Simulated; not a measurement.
The calculation used DFT PBE, scalar-relativistic, plane waves, PAW. Settings: cutoff 420 eV, Γ-centred meshes spaced at most about 0.3 Å⁻¹, and about 0.25 Å⁻¹ or finer for metals (2π included), Gaussian smearing. No spin polarisation.

Each guess is relaxed in cell and atoms at zero pressure, on a coarse mesh first where it starts far from rest and then on a converged one. The steps can't lower the symmetry of the start, but it can rise. Energies are static (0 K, no zero-point motion).

Two unrelaxed guesses for Sn₄P:

A.

```xyz
5
Lattice="3.4910 0.0000 0.0000 -1.7455 3.0233 0.0000 0.0000 0.0000 11.2254" Properties=species:S:1:pos:R:3 pbc="T T T"
Sn    0.0000    2.0156    9.7196
Sn    0.0000    2.0156    4.2297
Sn    1.7455    1.0078    1.5058
Sn    1.7455    1.0078    6.9957
P     0.0000    0.0000    0.0000
```

B.

```xyz
5
Lattice="-3.4649 3.4649 3.4649 3.4649 -3.4649 3.4649 3.4649 3.4649 -3.4649" Properties=species:S:1:pos:R:3 pbc="T T T"
Sn    1.2113    1.2113    1.2113
Sn   -2.2535    2.2535    2.2535
Sn    2.2535    2.2535   -2.2535
Sn    2.2535   -2.2535    2.2535
P     0.0000    0.0000    0.0000
```

Problem. Do they relax into the same structure? If not, which is lower?

Solution. No. A ends lower, by 185 meV/atom. A: P-3m1 at 23.7 Å³/atom → P-3m1 at 27.0 Å³/atom; B: I-43m at 33.3 Å³/atom → I-43m at 29.3 Å³/atom. Counting Sn atoms around P (those within 1.25 times the shortest such distance or 1.15 times the sum of covalent radii, 1.27 where that leaves under three; a plus sign parts nearer from farther groups), the end of A has P 6 and the end of B has P 4+4. End of A. Conventional cell: a = 4.083 Å, c = 9.339 Å. Around Sn on its first site lie 3 P at 2.82 Å and 3 Sn at 3.23 Å; Sn on its second site is surrounded by 3 Sn at 2.99 Å and 3 Sn at 3.23 Å; P has 6 Sn at 2.82 Å. End of B. Conventional cell: a = 6.640 Å. Sn is surrounded by 1 P at 2.71 Å, 1 P at 3.04 Å and 6 Sn at 3.33 Å; P is surrounded by 4 Sn at 2.71 Å and 4 Sn at 3.04 Å.

Cells without such a test can be saddle points. Shaken at random and relaxed again, the end of A came back. Even the lowest of the cells shown lies +0.05 eV/atom against the elements. Some structure types and database cells were kept out of the candidates from the start, so a known form may be missing.
